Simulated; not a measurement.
# SrAgAs: convergence and cost

This session on SrAgAs sets out to relax the cell with several choices of dispersion correction.

Program: an electronic-structure code. Level of theory: DFT PBE, scalar-relativistic, plane waves, PAW for the base; runs at other levels say so in their headings and inputs. These are calculated values, not measurements.

## Step 1: The system as given

It takes space group P6_3/mmc (No. 194, hexagonal). The conventional cell has a = 4.529 Å, b = 4.529 Å, c = 8.291 Å, α = 90.00°, β = 90.00°, γ = 120.00°. Around Sr (site symmetry -3m) lie 6 Ag at 3.34 Å and 6 As at 3.34 Å. Ag (site symmetry -6m2) is surrounded by 3 As at 2.61 Å. Around As (site symmetry -6m2) lie 3 Ag at 2.61 Å and 6 Sr at 3.34 Å.

Structure file:

```cif
data_structure
_symmetry_space_group_name_H-M 'P 1'
_symmetry_Int_Tables_number 1
_cell_length_a 4.5290
_cell_length_b 4.5290
_cell_length_c 8.2910
_cell_angle_alpha 90.000
_cell_angle_beta 90.000
_cell_angle_gamma 120.000
_cell_volume 147.28
loop_
_atom_site_label
_atom_site_type_symbol
_atom_site_fract_x
_atom_site_fract_y
_atom_site_fract_z
_atom_site_occupancy
Sr1 Sr 0.00000 0.00000 0.00000 1
Sr2 Sr 0.00000 0.00000 0.50000 1
Ag1 Ag 0.33333 0.66667 0.75000 1
Ag2 Ag 0.66667 0.33333 0.25000 1
As1 As 0.33333 0.66667 0.25000 1
As2 As 0.66667 0.33333 0.75000 1
```

Source of the structure: the Crystallography Open Database. It is taken as it stands there.

## Step 2: The base input

Input file input.yaml:

```yaml
crystal:
  lattice:
    - [4.5290004097, 0.0, 0.0]
    - [-2.2645002049, 3.9222294086, 0.0]
    - [0.0, 0.0, 8.291]
  atoms:
    - { symbol: Sr, position: [0.0, 0.0, 0.0] }
    - { symbol: Sr, position: [0.0, 0.0, 0.5] }
    - { symbol: Ag, position: [0.3333333333, 0.6666666667, 0.75] }
    - { symbol: Ag, position: [0.6666666667, 0.3333333333, 0.25] }
    - { symbol: As, position: [0.3333333333, 0.6666666667, 0.25] }
    - { symbol: As, position: [0.6666666667, 0.3333333333, 0.75] }
basis:
  ecutwfc: 420
kpoints:
  mp_grid: { grid: [9, 9, 4] }
hamiltonian:
  xc: pbe
scf:
  occupations: { method: gaussian, width: 0.1 }
output:
  forces: true
  stress: true
  eigenvalues: true
  populations: true
```

Its results, from an earlier run: -5331.0960 eV/atom at zero smearing, pressure 1.89 GPa, largest force 0.000 eV/Å, no gap on the mesh, in 8 SCF cycles and 17 s.

## Step 3: Relaxing with dispersion correction D3(BJ)

Input file input.yaml:

```yaml
crystal:
  lattice:
    - [4.5290004097, 0.0, 0.0]
    - [-2.2645002049, 3.9222294086, 0.0]
    - [0.0, 0.0, 8.291]
  atoms:
    - { symbol: Sr, position: [0.0, 0.0, 0.0] }
    - { symbol: Sr, position: [0.0, 0.0, 0.5] }
    - { symbol: Ag, position: [0.3333333333, 0.6666666667, 0.75] }
    - { symbol: Ag, position: [0.6666666667, 0.3333333333, 0.25] }
    - { symbol: As, position: [0.3333333333, 0.6666666667, 0.25] }
    - { symbol: As, position: [0.6666666667, 0.3333333333, 0.75] }
basis:
  ecutwfc: 420
kpoints:
  mp_grid: { grid: [9, 9, 4] }
hamiltonian:
  xc: pbe
  dispersion: d3bj
scf:
  occupations: { method: gaussian, width: 0.1 }
output:
  forces: true
  stress: true
  eigenvalues: true
relax:
  adjacent_minimum: "off"
  f_tol: 0.01
  max_steps: 60
  cell: { stress_tol: 0.05 }
```

## Step 4: Relaxing with dispersion correction D3(BJ)+ATM

input.yaml, as its differences from that of step 3:

```diff
@@ -18,3 +18,3 @@
   xc: pbe
-  dispersion: d3bj
+  dispersion: d3bjatm
 scf:
```

## Step 5: Relaxation, dispersion correction: D4

input.yaml, as its differences from that of step 4:

```diff
@@ -18,3 +18,3 @@
   xc: pbe
-  dispersion: d3bjatm
+  dispersion: d4
 scf:
```

## Step 6: Relaxation, dispersion correction: r2SCAN, rVV10

input.yaml, as its differences from that of step 5:

```diff
@@ -13,3 +13,3 @@
 basis:
-  ecutwfc: 420
+  ecutwfc: 500
 kpoints:
@@ -17,4 +17,4 @@
 hamiltonian:
-  xc: pbe
-  dispersion: d4
+  xc: r2scan
+  dispersion: rvv10
 scf:
```

(Steps that only read results are left out.)

Q: Predict the outcome of the series: the values and the trend.

As calculated:

| quantity | value |
| --- | --- |
| relaxed volume by dispersion correction (Å³/atom) | PBE, none: 25.49; PBE, D3(BJ): 24.12; PBE, D3(BJ)+ATM: 24.30; PBE, D4: 24.40; r2SCAN, none: 24.91; r2SCAN, rVV10: 24.45 |

**Reading.** The relaxed volumes span 5.7 %, from PBE, D3(BJ) (smallest) to PBE, none (largest). r2SCAN, rVV10 comes nearest to the reported cell (-0.4 %). The reported cell holds thermal expansion and zero-point motion, which these runs lack, so a slightly small volume is expected. The pair corrections change the volume by up to -5.4 %; an added attraction shrinks any cell somewhat, needed or not.

Wall time of the runs with 6 atoms in the input, where recorded: PBE single point, 17 s; PBE+D4 cell relaxation, 49 s; PBE+D3(BJ) cell relaxation, 57 s; PBE+D3(BJ)+ATM cell relaxation, 59 s; r2SCAN+rVV10 cell relaxation, 2.4 min. They ran on one thread (processor not recorded). Each time covers all that its run computed. The program was a development build.
